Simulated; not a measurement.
# OsO2 (Fm-3m): G0W0 and the treatment of frequencies and band sums

```
Os O
1.0
     0.00000    2.42500    2.42500
     2.42500    0.00000    2.42500
     2.42500    2.42500    0.00000
Os O
1 2
Direct
  0.00000 0.00000 0.00000
  0.25000 0.25000 0.25000
  0.75000 0.75000 0.75000
```

Held fixed:

```
orbitals            : PBE
datasets            : hard PAW set made for 700 eV
k mesh              : 4×4×4
response cutoff     : 200 eV
wave cutoff         : 700 eV
spin-orbit coupling : off
```

The gap is read from k = (0.25, -0.5, -0.25) to k = (0, 0, -0.5), linearised, between the Kohn-Sham band edges among the points solved. ε∞ is the electronic dielectric constant on this mesh. Runs with cut sums weigh the q → 0 term analytically. The completed-sum build treats it its own way, which on a coarse mesh shifts the gap as well.

```csv
treatment,KS gap (eV),G0W0 gap (eV),ε∞
"contour deformation, sums cut at 184 empty bands",0.99,1.87,14.3
"plasmon pole fitted at 31.09i eV, sums cut at 184 empty bands",0.99,1.89,14.3
"contour deformation, 75 empty bands and completed sums (trial build, its own q → 0 term)",0.99,?,?
```

(1) Fill in the row for contour deformation, 75 empty bands and completed sums (trial build, its own q → 0 term).

Results:

(1) G0W0 gap 1.89 eV, ε∞ 14.1.

The cell is a model at fixed atoms and needn't be the relaxed known crystal. Open d or f shells are treated without spin polarisation, so the state needn't be the lowest. Points k are given in fractions of the reciprocal vectors. The mesh is coarse, so these are values at the stated settings, not converged ones. Band sums or response are cut, so the gap isn't at its basis limit. The gap is read on the mesh, and the crystal's band edges can lie off it. Meshes this coarse can overestimate the dielectric constant by a tenth and more.
